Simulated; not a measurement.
A series in volume per atom on La3In

All results are calculated. Plane-wave density functional theory, PAW datasets, Gaussian smearing 0.05 eV: one cell with all forces under 0.002 eV/angstrom; stress (xx yy zz yz xz xy) and pressure positive in compression; spin moments; energy counted from the lowest of this functional's runs near zero pressure.

Cell of the first row (space group Pm-3m, No. 221):
```
cell vectors (Å)
   4.9118     0.0000     0.0000
   0.0000     4.9118     0.0000
   0.0000     0.0000     4.9118
atoms (fractions of the cell vectors)
La  0.00000  0.50000  0.50000
La  0.50000  0.50000  0.00000
La  0.50000  0.00000  0.50000
In  0.00000  0.00000  0.00000
```

Settings of every row: functional PBE; exact exchange fraction 0; fraction rule fixed; exchange screening 0 Å⁻¹; dispersion D3(BJ); spin treatment none; moment partition spheres; spin axis none; wave cutoff 420 eV; k mesh 6x6x6; SCF start atoms; lower state search light; symmetry use detected.

Atom first moment, atom hubbard u: 0 on all atoms.

Limits: no spin-orbit coupling, which matters for these elements.

```csv
row,volume per atom (Å³),dispersion energy (meV per atom),energy above zero pressure cell (meV per atom),pressure (GPa)
1,29.625,?,?,?
2,30.242,-448.1,1.81,0.94
3,30.859,-438.8,0,0.02
4,31.476,-429.8,1.58,-0.81
5,32.094,-421.2,6.24,-1.57
6,32.352,-417.7,9.04,-1.86
7,32.879,-410.7,16.14,-2.4
```

Question: what dispersion energy and energy above zero pressure cell should row 1 give?

Worked fit of dispersion energy. Take u = (V_r/V)^(2/3) − 1 with V_r = 31.785 Å³ an atom, which is twice the finite (Eulerian) strain; such expansions in the strain, on which the Birch-Murnaghan equation of state is built, carry the rest volume and the bulk modulus. The shown rows have u = 0.03373, 0.01991, 0.00653, -0.00643, -0.01172, -0.02231. Least squares give dispersion energy = −425.47 − 665.5 × u − 167 × u² meV per atom; a straight line predicts inner rows, each left out in turn, worse (root mean square 0.055 against 0.023 meV per atom). All shown rows lie on it to the printed digit. The withheld row has u = 0.04804, so the fit gives −425.47 − 665.5 × (0.04804) − 167 × (0.04804)² = -457.8 meV per atom.

The calculation gave -457.8 meV per atom. The fit meets it to the printed digit. This row lies beyond the range of the fit.

Worked fit of energy above zero pressure cell. Take u = (V_r/V)^(2/3) − 1 with V_r = 31.785 Å³ an atom, which is twice the finite (Eulerian) strain; such expansions in the strain, on which the Birch-Murnaghan equation of state is built, carry the rest volume and the bulk modulus. The shown rows have u = 0.03373, 0.01991, 0.00653, -0.00643, -0.01172, -0.02231. Least squares give energy above zero pressure cell = 3.547 − 360.4 × u + 9156.9 × u² meV per atom; a straight line predicts inner rows, each left out in turn, worse (root mean square 2.7 against 0.0089 meV per atom). The rows lie off it by 0.00, 0.00, 0.00, 0.00, 0.01, -0.01. Its lowest point lies at u = 0.0197, or V = 30.87 Å³ an atom, and the curvature there gives the bulk modulus at fixed shape and fractions, B = (4/9)(1 + u)² E″(u)/V = 43.9 GPa. The withheld row has u = 0.04804, so the fit gives 3.547 − 360.4 × (0.04804) + 9156.9 × (0.04804)² = 7.37 meV per atom.

The calculation gave 7.33 meV per atom. The fit lies 0.04 meV per atom (0.25 % of the column's range) above it; its largest miss of a shown row is 0.01 meV per atom. This row lies beyond the range of the fit.

The other values of row 1: pressure 1.96 GPa.

Timing: 7 timed runs behind this (inputs of 4 atoms) took 1.3 to 1.4 s of wall time each (median 1.3 s), on 4 threads of Arm Neoverse V2. Launch command: `dft run input.yaml --threads 4 --pin off --max-ram 6144MiB --backend cpu --events-out ev --progress --plain --runs-dir out`. The hosts were shared, so the times are rough. The program was a development build.
